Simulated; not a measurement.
Input

```yaml
crystal:
  lattice:
    - [7.650918971, 0.0, 0.0]
    - [-3.8254594855, 6.6258901912, 0.0]
    - [0.0, 0.0, 4.5474269295]
  atoms:
    - { symbol: K, position: [1.0, 1.0, 1.0] }
    - { symbol: K, position: [0.3333333333, 0.6666666667, 0.5] }
    - { symbol: K, position: [0.6666666667, 0.3333333333, 0.5] }
hamiltonian:
  xc: r2scan
  pseudopotentials:
    kind: paw
    paw:
      K: "pseudopotentials/K.paw"
basis:
  ecutwfc: 500
  fft_grid_basis: typed
kpoints:
  mp_grid: { grid: [7, 7, 9], shift: [0, 0, 0] }
magnetization:
  spin_polarized: false
scf:
  occupations: { method: fermi_dirac, width: 0.1 }
```

and its output:

```
Engine: dft, x86_64-unknown-linux-gnu
Pseudopotentials: kind: paw
Pseudopotential: K, paw, valence charge 9, recommended cutoff 500 eV (meta_gga) 
Functional definition: r2SCAN
  parameter k0 = 0.174
  parameter k1 = 0.065
  parameter a1 = 4.9479
  exchange = r2scan_x(k0 = k0, k1 = k1, a1 = a1)
  correlation = r2scan_c
Crystal: 3 atoms, lattice volume = 230.528 Å³
Basis set: ecut = 500 eV, 5813 PW (Γ), exchange–correlation on 240×240×144 points (64 copies of the dense FFT grid, shifted against one another)
Bands: 18, of which v1, the nominal top of the filled ones, is band 14 counted from 1 (13 counted from 0)
Symmetry: 24 space group operations
Space group: P6/mmm (ITA 191), of the structure as read, at distance tolerance 6.1e-5 Å
k-points: 40 of 441
Non-local potential: K, projectors of the file, l = 0: 3, l = 1: 2, l = 2: 2
PAW form: soft (Blöchl's): semilocal exchange-correlation on the pseudo side does not see the compensation charge
PAW frozen core: K, regenerated for the run's functional (the file was generated under x = pbe(κ = 0.804, μ = 0.2195149727645171), c = pbe(β = 0.06672455060314922))
PAW one-centre angular grid: K, 302 points (default); XC on 160 Gauss nodes
Initial density: superposition of atomic densities (neutral atoms: chi_scale 0, normalization atom), corrected by the library's trained network
Initial wavefunctions: pseudopotential atomic-orbital guess
Functional: x = r2scan, c = r2scan; τ floored in thin density (d = 2e-4 eV/Å³)
SCF iter   1: F=—  HF=-4627.445081 eV  |F-HF|=—  |Δ(HF+E_count)|=         —  Δρ=2.22e-3  dr2=5.81e-3  dr2_τ=3.94e-4  ethr=1.77e-3  ⟨swp⟩=6.4  Hψ=3766  notcnv=0
SCF iter   2: F=—  HF=-4627.444271 eV  |F-HF|=—  |Δ(HF+E_count)|=   8.10e-4  Δρ=1.17e-3  dr2=2.22e-3  dr2_τ=4.80e-5  ethr=2.15e-5  ⟨swp⟩=3.0  Hψ=1629  notcnv=0
SCF iter   3: F=—  HF=-4627.446024 eV  |F-HF|=—  |Δ(HF+E_count)|=   1.75e-3  Δρ=2.36e-4  dr2=4.25e-4  dr2_τ=2.47e-6  ethr=8.21e-6  ⟨swp⟩=2.3  Hψ=1189  notcnv=0
SCF iter   4: F=—  HF=-4627.446051 eV  |F-HF|=—  |Δ(HF+E_count)|=   2.67e-5  Δρ=7.66e-5  dr2=1.45e-5  dr2_τ=4.39e-7  ethr=1.58e-6  ⟨swp⟩=3.0  Hψ=1186  notcnv=0
SCF iter   5: F=—  HF=-4627.445926 eV  |F-HF|=—  |Δ(HF+E_count)|=   1.25e-4  Δρ=2.43e-5  dr2=5.04e-6  dr2_τ=1.09e-7  ethr=5.38e-8  ⟨swp⟩=2.0  Hψ=1187  notcnv=0
SCF iter   6: F=—  HF=-4627.445926 eV  |F-HF|=—  |Δ(HF+E_count)|=   4.87e-8  Δρ=1.21e-5  dr2=8.38e-7  dr2_τ=2.49e-8  ethr=1.87e-8  ⟨swp⟩=2.0  Hψ=1123  notcnv=0
SCF iter   7: F=-4627.445925 eV  HF=-4627.445925 eV  |F-HF|=7.73e-8  |Δ(HF+E_count)|=   1.19e-6  Δρ=2.88e-6  dr2=5.37e-8  dr2_τ=2.13e-9  ethr=3.70e-10  ⟨swp⟩=1.0  Hψ=1982  notcnv=0
SCF 1 converged in 7 iterations: F = -4627.445925 eV  dr2 = 5.37e-8
SCF converged after 7 iterations
Free energy (F): -4627.445925 eV
Harris-Foulkes:  -4627.445925 eV  (|F-HF|=7.73e-8)
Internal energy: -4627.373560 eV  (E = F + TS)
E sigma→0 (E₀):  -4627.409742 eV
Entropy (-TS):   -0.072365 eV (-24.122 meV/atom)
Fermi energy:    1.644759 eV
--- Per-component energies (eV) ---
  E_band       = -453.840700
  E_kinetic    = 756.472056
  E_local      = -2294.267738  (includes V_loc(G=0)·N_el)
  E_nonlocal   = 38.277525
  E_hartree    = 819.801602
  E_xc         = -396.612596
  E_vxc        = -551.974803  (∫ρ·V_xc dr)
  E_paw        = -2363.676777  (= ΣΔE_a)
  E_vpaw       = -75.497825  (= ΣTr[D̂ρ^β])
  E_aug_tail   = -0.000006  (compensation charges beyond the density's cutoff)
  E_vtau       = 33.549937  (kinetic-family band-sum trace: ∫τ·v_τ [+ j·A + Jᵃ·Aᵃ] dr)
  E_ewald      = -1186.779071
  E_core_change = -0.588555  (= ΣΔE_core)
  E_smearing   = -0.072365  (= −TS)
  E_closure    = 0.000000  (closes the sum)
  Σ components = -4627.445925   (vs F -4627.445925, Δ=0.00e0)
```

Command:

```sh
dft run input.yaml --threads 1 --pin off --max-ram 3584MiB --backend cpu --events-out ev --progress --plain --runs-dir out
```

On 1 thread of Intel(R) Xeon(R) Platinum 8259CL CPU @ 2.50GHz (Skylake/Cascade Lake) (shared host) this took about 29 s of wall time and 28 s of CPU time.
